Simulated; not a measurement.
# GeP single point

The input, for the program (plane waves, PAW):

```yaml
crystal:
  lattice:
    - [5.167062, 0.0, 0.0]
    - [-0.005403, -3.791385, 0.0]
    - [0.0, 0.0, 20.540435]
  atoms:
    - { symbol: P, position: [0.769481, 0.33875, 0.042207] }
    - { symbol: P, position: [0.288236, 0.77983, 0.130678] }
    - { symbol: P, position: [0.810231, 0.197749, 0.2313] }
    - { symbol: P, position: [0.309478, 0.658277, 0.321469] }
    - { symbol: P, position: [0.821189, 0.085046, 0.418508] }
    - { symbol: P, position: [0.303869, 0.527753, 0.515841] }
    - { symbol: P, position: [0.799642, 0.010806, 0.596219] }
    - { symbol: Ge, position: [0.291814, 0.247142, 0.057585] }
    - { symbol: Ge, position: [0.799027, 0.67843, 0.154681] }
    - { symbol: Ge, position: [0.307638, 0.12991, 0.238445] }
    - { symbol: Ge, position: [0.797487, 0.583829, 0.331332] }
    - { symbol: Ge, position: [0.261808, 0.017875, 0.424636] }
    - { symbol: Ge, position: [0.802132, 0.436903, 0.519184] }
    - { symbol: Ge, position: [0.327997, 0.930134, 0.61645] }
kpoints:
  mp_grid: { grid: [4, 5, 1], shift: [0.5, 0.5, 0.0] }
magnetization:
  spin_polarized: false
scf:
  occupations: { method: fermi_dirac }
  lower_state_search: "off"
  max_iter: 200
hamiltonian:
  pseudopotentials: { kind: paw }
  xc: pbe
basis:
  ecutwfc: 420
  fft_grid_basis: typed
output:
  forces: true
  stress: true
  eigenvalues: true
  populations: true
  elf: true
  write_potential: true
  volumetric_format: npy
  dos:
    e_range: [-12, 8]
    de: 0.05
    projected: { site_lists: { Ge: [Ge], P: [P] } }
    method: { smearing: { sigma: 0.1, scheme: gaussian } }
checkpoint:
  read: saved_state
```

The run starts from an earlier solution of this cell. 

Output (shortened):

```
Pseudopotentials: kind: paw
Pseudopotential: P, paw, valence charge 5, recommended cutoff 420 eV (normal), P.paw
Pseudopotential: Ge, paw, valence charge 14, recommended cutoff 420 eV (normal), Ge.paw
Functional definition: PBE
  exchange = pbe_x(kappa = kappa, mu = beta*pi^2/3)
  correlation = pbe_c(beta = beta)
Crystal: 14 atoms, lattice volume = 402.394 Å³
Basis set: ecut = 420 eV, 7885 PW (Γ), exchange–correlation on 72×54×288 points (8 copies of the dense FFT grid, shifted against one another)
Bands: 81, of which v1, the nominal top of the filled ones, is band 67 counted from 1 (66 counted from 0)
Symmetry: 1 space group operations
Space group: P1 (ITA 1), of the structure as read, at distance tolerance 7.4e-5 Å
k-points: 10 of 20 (time reversal used)
Initial density: read from a saved state, or passed on in memory by an earlier SCF of this step, an earlier step, the calling program or the single point that the run made first
Functional: x = pbe(κ = 0.804, μ = 0.2195), c = pbe(β = 0.0667)
Free energy (F): -35351.0522 eV
Harris-Foulkes:  -35351.0522 eV  (|F-HF|=7.63e-9)
Internal energy: -35350.8641 eV  (E = F + TS)
E sigma→0 (E₀):  -35350.9582 eV
Entropy (-TS):   -0.1880 eV (-13.432 meV/atom)
Fermi energy:    4.2904 eV
--- Per-component energies (eV) ---
  E_band       = -1500.0488
  E_kinetic    = 1250.1846
  E_local      = -52351.1966  (includes V_loc(G=0)·N_el)
  E_nonlocal   = 3151.5350
  E_hartree    = 24764.6755
  E_xc         = -950.8828
  E_vxc        = -865.9080  (∫ρ·V_xc dr)
  E_paw        = -18108.7984  (= ΣΔE_a)
  E_vpaw       = -2213.9958  (= ΣTr[D̂ρ^β])
  E_aug_tail   = 0.0021  (compensation charges beyond the density's cutoff)
  E_ewald      = 6893.6164
  E_smearing   = -0.1880  (= −TS)
--- Forces (eV/Å), atoms counted from 1 ---
  atom   1  P      0.2992    -0.5664     0.4689
  atom   2  P     -0.0078     0.5973     0.8189
  atom   3  P     -0.1650    -0.1420     0.0364
  atom   4  P     -0.0111     0.0119    -0.2645
  atom   5  P     -1.2033    -0.5510    -0.9738
  atom   6  P      0.0093    -0.4920    -0.3495
  atom   7  P      0.1039     1.1465     0.4649
  atom   8  Ge    -0.1032    -0.5185    -0.2497
  atom   9  Ge     0.0060     0.2557    -1.3486
  atom  10  Ge    -0.0044     0.1788     0.5803
  atom  11  Ge     0.0436     0.4758     0.7762
  atom  12  Ge     1.3137     0.4618     0.6266
  atom  13  Ge    -0.1011    -1.0380    -0.0779
  atom  14  Ge    -0.1797     0.1802    -0.5082
--- Stress (GPa, compression-positive) ---
       -1.0859      -0.0343      -0.5238
       -0.0343      -1.9018       1.6563
       -0.5238       1.6563      -1.4378
  P = ⅓ Tr σ = -1.4752 GPa (-14.752 kbar)
```

Absolute energies hang on the potentials; compare differences alone.

Origin: a slab in vacuum, so it need not be a known compound. Caveats: the exchange-correlation potential is rough where the density is thin; the k mesh is coarse if the cell is a metal; atoms or cell far from equilibrium; stress is the mean over slab and vacuum.

Time and hardware: the run behind this (14 atoms in its input) took 51 s of wall time on 2 threads (processor not recorded). The program was a development build.
